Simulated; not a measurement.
**Structures of KH3: which is lowest?**

Plane-wave DFT with scalar-relativistic PAW potentials, cutoff 420 eV, Γ-centred meshes chosen by cell and gap, Gaussian smearing with energies taken to zero width. Every cell was relaxed (cell and atoms) in a run of its own, within the symmetry of its start. Functional: PBE.

Relaxed structures (starts from databases or built by putting these elements on another compound's sites):
A. Pm-3n, 8 atoms in the computed cell, a = 4.726 Å; sites (symmetry × multiplicity) K m-3. × 2, H -4m.2 × 6; start: built
B. Fm-3m, 4 atoms in the computed cell, a = 5.951 Å; sites (symmetry × multiplicity) K m-3m × 4, H -43m × 8 + m-3m × 4; start: built
C. Pm-3m, 4 atoms in the computed cell, a = 3.812 Å; sites (symmetry × multiplicity) K m-3m × 1, H 4/mm.m × 3; start: built

Rank them by energy. Could pressure change the order?

| structure | group | E − E(lowest) (meV/atom) | V (Å³/atom) | gap on mesh (eV) |
| --- | --- | --- | --- | --- |
| A | Pm-3n | 0.0 | 13.19 | 0.00 |
| B | Fm-3m | 4.7 | 13.17 | 0.00 |
| C | Pm-3m | 81 | 13.84 | 0.00 |

A and B are level within the 5 meV/atom that separate runs leave open. The two lowest differ in volume by under 3 %, too little for a first-order estimate of what pressure does to that pair (other pairs aren't weighed here). Other structures may lie lower than all of these, and vibrations aren't counted.

Time and hardware: 3 timed runs behind this (PBE cell relaxation; inputs of 4 to 8 atoms) took 7.3 to 12 s of wall time each, on one thread of Arm Neoverse V1. Launch command: `dft run input.yaml --threads 1 --pin off --max-ram 2560MiB --backend cpu --events-out ev --progress --plain --runs-dir out`. The hosts were shared, so the times are rough. The program was a development build.
